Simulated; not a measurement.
# SiGe: the cost of one run

Program: an electronic-structure code. Level of theory: DFT PBE+D3(BJ), scalar-relativistic, plane waves, PAW. These are calculated values, not measurements.

29 further runs of the same task are left out: 29 set aside as unsound or not needed.

## Step 1: Starting point

It takes space group P3m1 (No. 156, trigonal). The conventional cell has a = 3.921 Å, b = 3.921 Å, c = 28.000 Å, α = 90.00°, β = 90.00°, γ = 120.00°. Si (site symmetry 3m) has 3 Ge at 2.34 Å as nearest neighbours. Ge (site symmetry 3m) is surrounded by 3 Si at 2.34 Å.

Structure file:

```cif
data_structure
_symmetry_space_group_name_H-M 'P 1'
_symmetry_Int_Tables_number 1
_cell_length_a 3.9206
_cell_length_b 3.9206
_cell_length_c 28.0000
_cell_angle_alpha 90.000
_cell_angle_beta 90.000
_cell_angle_gamma 120.000
_cell_volume 372.72
loop_
_atom_site_label
_atom_site_type_symbol
_atom_site_fract_x
_atom_site_fract_y
_atom_site_fract_z
_atom_site_occupancy
Si1 Si 0.33333 0.66667 0.51050 1
Ge1 Ge 0.66667 0.33333 0.48950 1
```

This sheet was relaxed beforehand with the same method; its gap on the mesh is 0.01 eV.

## Step 2: The grid

Atoms count from 1 in the order of the input.

The lattice constant and the buckling of a sheet are varied, nothing relaxed.

- lattice constant a of the sheet (both vectors scaled alike): 8 values from 3.725 to 4.077 Å
- buckling: height of Si1 above Ge2: 8 values from 0.000 to 1.000 Å

Nothing else is relaxed. Points are written as (first, second).

## Step 3: Point (3.725 Å, 0.000 Å)

The sheet is isolated along c: the input cuts the Coulomb interaction between periodic copies.

input.yaml

```yaml
crystal:
  lattice:
    - [3.725, 0.0, 0.0]
    - [-1.8625, 3.2259446291, 0.0]
    - [0.0, 0.0, 28.0]
  atoms:
    - { symbol: Si, position: [0.3333333333, 0.6666666667, 0.5] }
    - { symbol: Ge, position: [0.6666666667, 0.3333333333, 0.5] }
  periodic: [true, true, false]
basis:
  ecutwfc: 420
kpoints:
  mp_grid: { grid: [12, 12, 1] }
hamiltonian:
  xc: pbe
  dispersion: d3bj
scf:
  occupations: { method: gaussian, width: 0.1 }
output:
  forces: true
  stress: true
  eigenvalues: true
  write_density: true
  write_potential: true
  elf: true
  volumetric_format: npy
```

The run is started by

```console
$ dft run input.yaml --threads 1 --pin off --max-ram 3072MiB --backend cpu --events-out ev --progress --plain --runs-dir out
```

**Question.** How long does this run take on 1 thread of Arm Neoverse V1, shared host, and how much memory does it need?

About 13 s, with a peak of 0.45 GiB.
